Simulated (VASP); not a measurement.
CaBi2:

```xyz
3
Lattice="-2.9321 2.9321 3.1968 2.9321 -2.9321 3.1968 2.9321 2.9321 -3.1968" Properties=species:S:1:pos:R:3 pbc="T T T"
Ca    0.0000    0.0000    0.0000
Bi    0.0000    2.9321    1.5984
Bi    2.9321    0.0000    1.5984
```

The cell was built by a generator and needn't be a form met in nature.

```yaml
Program: VASP 6.6.1
Task: single point
Functional: PBE
Potentials_or_basis: VASP PAW PBE potentials, release 64 (Ca_sv, Bi_d)
Cutoff: 520 eV
k_mesh: 7 × 7 × 7
Occupations: fermi-dirac, width 0.05 eV
Spin: no spin polarisation
```

On this cell: pressure 0.1 GPa; largest force under 0.003 eV/Å; band gap on the k mesh none (metal or under the smearing width).

The same run follows on a disturbed copy (atoms moved at random, drawn with an rms of 0.05 Å):

```
Ca Bi
1.0
    -2.93212    2.93212    3.19678
     2.93212   -2.93212    3.19678
     2.93212    2.93212   -3.19678
Ca Bi
1 2
Direct
  0.00005 0.99824 0.99114
  0.74676 0.24486 0.49345
  0.24989 0.74846 0.48758
```

Q: What does the disturbed cell give?

A: The energy (extrapolated to zero smearing) moves by +0.3 meV/atom; pressure 0.1 GPa; largest force 0.036 eV/Å; band gap on the k mesh none (metal or under the smearing width).

Forces in eV/Å, atoms in the order of the input:
```
Ca  -0.005 -0.008 -0.013
Bi  -0.009 -0.010  0.034
Bi   0.014  0.018 -0.021
```

Stress tensor (GPa, compression positive):
```
-0.27  0.00  0.06
 0.00  0.06 -0.07
 0.06 -0.07  0.43
```

Caveats: spin-orbit coupling is left out, which moves the levels of the heavy elements.

Run times: of two timed runs behind this (PBE single point; inputs of 3 atoms), the shorter took 2 min of wall time and the longer 4.9 min, on one MPI rank of Intel Xeon 6975P-C (Granite Rapids). Launch command: `mpirun -np 1 vasp_std > vasp.out`. The hosts were shared with other jobs.
